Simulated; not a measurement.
## Structure relaxation of SiAs

Method: DFT r2SCAN, scalar-relativistic, plane waves, PAW.

SiAs was placed on the tungsten carbide structure type (P-6m2, No. 187), with Si in place of W, As in place of C, at a guessed volume.

The final relaxation ran on this input, with the default PAW datasets:

```yaml
crystal:
  lattice:
    - [3.5876937061, 0.0, 0.0]
    - [-1.7938468531, 3.1070338905, 0.0]
    - [0.0, 0.0, 3.283423568]
  atoms:
    - { symbol: Si, position: [0.0, 0.0, 0.0] }
    - { symbol: As, position: [0.6666666667, 0.3333333333, 0.5] }
basis:
  ecutwfc: 500
kpoints:
  mp_grid: { grid: [18, 18, 16] }
hamiltonian:
  xc: r2scan
scf:
  occupations: { method: gaussian, width: 0.1 }
output:
  forces: true
  stress: true
  eigenvalues: true
relax:
  adjacent_minimum: "off"
  f_tol: 0.01
  max_steps: 80
  cell: { stress_tol: 0.05 }
```

Launched as:

```bash
dft run input.yaml --threads 1 --pin off --max-ram 2560MiB --backend cpu --events-out ev --progress --plain --runs-dir out
```

It took 2.3 min on 1 thread of Intel(R) Xeon(R) Platinum 8488C (Sapphire Rapids), on a shared host, peak memory 0.69 GiB.

End of the output:

```
SCF converged after 5 iterations
Free energy (F): -5502.796692 eV
Harris-Foulkes:  -5502.796692 eV  (|F-HF|=2.27e-11)
Internal energy: -5502.793368 eV  (E = F + TS)
E sigma→0 (E₀):  -5502.795030 eV
Entropy (-TS):   -0.003325 eV (-1.662 meV/atom)
Fermi energy:    10.695535 eV
--- Per-component energies (eV) ---
  E_band       = -218.878761
  E_kinetic    = 143.375678
  E_local      = -1819.813101  (includes V_loc(G=0)·N_el)
  E_nonlocal   = -645.414211
  E_hartree    = 1006.705722
  E_xc         = -125.989290
  E_vxc        = -134.948262  (∫ρ·V_xc dr)
  E_paw        = -2366.701279  (= ΣΔE_a)
  E_vpaw       = 217.923264  (= ΣTr[D̂ρ^β])
  E_aug_tail   = 0.000001  (compensation charges beyond the density's cutoff)
  E_vtau       = 6.586394  (kinetic-family band-sum trace: ∫τ·v_τ [+ j·A + Jᵃ·Aᵃ] dr)
  E_ewald      = -1693.423047
  E_core_change = -1.533841  (= ΣΔE_core)
  E_smearing   = -0.003325  (= −TS)
  E_closure    = 0.000000  (closes the sum)
  Σ components = -5502.796692   (vs F -5502.796692, Δ=0.00e0)
--- Forces (eV/Å), atoms counted from 1 ---
  atom   1  Si     0.00000000     0.00000000     0.00000000
  atom   2  As     0.00000000     0.00000000     0.00000000
  max |Σ_I F_I| component: 4.86e-16 eV/Å
--- Stress (GPa, compression-positive) ---
        0.007483       0.000000       0.000000
        0.000000       0.007483       0.000000
        0.000000       0.000000       0.007860
  P = ⅓ Tr σ = 0.0076 GPa (0.076 kbar)
--- Relaxed structure (5 steps of the walk, 4 accepted, 1 SCFs on fresh bases) ---
  F+E_penalty+E_count = -5502.79669222 eV   max|allowed force component| = 2.752e-16 eV/Å   (the final SCF, on the basis selected at the relaxed cell)
  cell:  # Å, volume = 35.6160 Å³
    - [3.507937, 0.000000, 0.0]
    - [-1.753969, 3.037963, 0.0]
    - [0.0, 0.0, 3.342036]
  atoms:
    - { symbol: Si, position: [0.000000, 0.000000, 0.0] }
    - { symbol: As, position: [0.666667, 0.333333, 0.5] }
```

Absolute energies hang on the potentials; compare differences alone.

The result has space group P-6m2 (No. 187). Si is coordinated by 6 As at 2.63 Å; As is coordinated by 6 Si at 2.63 Å.

Against the elements it lies at 0.43 eV/atom. The zero of energy is the elements' standard structures at the same level; no fitted shifts are applied.

For metals, differences of a few meV/atom aren't resolved.

Symmetry constrained the relaxation, so the result can be a saddle point.